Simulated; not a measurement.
All numbers below come from DFT PBE, scalar-relativistic, plane waves, PAW. Settings: cutoff 420 eV, Γ-centred meshes spaced at most about 0.3 Å⁻¹, and about 0.25 Å⁻¹ or finer for metals (2π included), Gaussian smearing. No spin polarisation.

All energies are static (0 K, no zero-point motion).

Two relaxed structures of Pd3PtSe8:

A.

```
Pd Pt Se
1.0
     3.79823    0.00000    0.00000
    -1.89912    3.28936    0.00000
     0.00000    0.00000   20.09398
Pd Pt Se
3 1 8
Cartesian
  0.0000 0.0000 14.9873
  0.0000 0.0000 5.1067
  0.0000 0.0000 10.0470
  0.0000 0.0000 0.0000
  1.8991 1.0965 18.8059
  1.8991 1.0965 3.8258
  1.8991 1.0965 8.7536
  1.8991 1.0965 13.6932
  0.0000 2.1929 16.2681
  0.0000 2.1929 1.2881
  0.0000 2.1929 6.4007
  0.0000 2.1929 11.3404
```

B.

```
Pd Pt Se
1.0
     5.76538    0.00000    0.00000
    -0.00170    5.92405    0.00000
    -0.05639   -0.05656    8.95909
Pd Pt Se
3 1 8
Direct
  0.00000 0.00000 0.00000
  0.50000 0.00000 0.50000
  0.50000 0.50000 0.00000
  0.00000 0.50000 0.50000
  0.11154 0.87914 0.58312
  0.38967 0.12054 0.08258
  0.61277 0.61917 0.41758
  0.88815 0.37954 0.91746
  0.88846 0.12086 0.41688
  0.61033 0.87945 0.91742
  0.38723 0.38083 0.58242
  0.11185 0.62046 0.08254
```

Task: Which would you expect to be lower, and how large is the difference?

Result: A is lower, by 13 meV/atom. A has space group P-3m1 (No. 164), 20.9 Å³/atom and no gap on its mesh; B has space group P-1 (No. 2), 25.5 Å³/atom and a gap of 0.78 eV. Counting Se atoms around Pd and Pt (those within 1.25 times the shortest such distance or 1.15 times the sum of covalent radii, 1.27 where that leaves under three), A has Pd 6, Pt 6 and B has Pd 4, Pt 4. B holds Se–Se pairs (shortest 2.42 Å); in A the shortest Se–Se distance is 3.22 Å. Both come from invented guesses. Shaken at random and relaxed again, A came back.

The k mesh leaves some 4 meV/atom of noise in the energy of each metallic cell. Weakly bound directions are ill-defined at this level, which has no dispersion term (P-3m1, P-1), and this can change margins and order among such cells. Spin–orbit coupling, which can matter for Pt, is left out. Kohn–Sham gaps at this level usually fall short of measured ones. Cells without such a test can be saddle points.
